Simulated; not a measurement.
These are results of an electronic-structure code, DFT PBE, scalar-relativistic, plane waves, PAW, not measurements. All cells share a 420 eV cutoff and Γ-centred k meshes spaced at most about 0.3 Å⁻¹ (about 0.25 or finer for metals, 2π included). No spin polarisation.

Each guess is relaxed in cell and atoms at zero pressure, on a coarse mesh first where it starts far from rest and then on a converged one. The steps can't lower the symmetry of the start, but it can rise. Energies are static (0 K, no zero-point motion).

Two unrelaxed guesses for CaZnC2N2:

Guess 1.

Space group P-1 (No. 2). a = 4.300 Å, b = 4.313 Å, c = 10.594 Å, α = 94.88°, β = 91.69°, γ = 119.70°
```
atom  site  symmetry       x       y       z
  Ca    1b        -1  0.0000  0.0000  0.5000
  Zn    1a        -1  0.0000  0.0000  0.0000
   C    2i         1  0.0000  0.0000  0.1809
   N    2i         1  0.0000  0.0000  0.2914
```

Guess 2.

Space group P-1 (No. 2). a = 4.221 Å, b = 4.452 Å, c = 8.561 Å, α = 98.60°, β = 91.11°, γ = 108.72°
```csv
atom,site,symmetry,x,y,z
Ca,1a,-1,0.0000,0.0000,0.0000
Zn,1h,-1,0.5000,0.5000,0.5000
C,2i,1,0.8007,0.8007,0.1993
N,2i,1,0.6900,0.6900,0.3100
```

**Question.** Where do they end, and which end is lower?

**Answer.** Guess 1 ends lower, by 249 meV/atom. Guess 1: P-1 at 28.2 Å³/atom → R-3m at 16.6 Å³/atom; Guess 2: P-1 at 25.0 Å³/atom → R-3m at 17.0 Å³/atom. The shortest distance is 1.21 Å (C–N) in the end of guess 1 and 1.19 Å (C–N) in the end of guess 2. End of guess 1. Conventional cell: a = 3.635 Å, c = 26.040 Å. Around Ca lie 6 N at 2.46 Å; Zn is surrounded by 2 C at 1.84 Å; C is surrounded by 1 N at 1.21 Å and 1 Zn at 1.84 Å; N has 1 C at 1.21 Å and 3 Ca at 2.46 Å. End of guess 2. Conventional cell: a = 3.564 Å, c = 27.821 Å. Ca is surrounded by 6 C at 2.59 Å; Zn has 2 N at 1.87 Å; C is surrounded by 1 N at 1.19 Å and 3 Ca at 2.59 Å; N is surrounded by 1 C at 1.19 Å and 1 Zn at 1.87 Å.

Ends held by symmetry can be saddle points. A magnetic state wasn't ruled out in cells without spin, among them R-3m at 16.6 Å³/atom, R-3m at 17.0 Å³/atom.
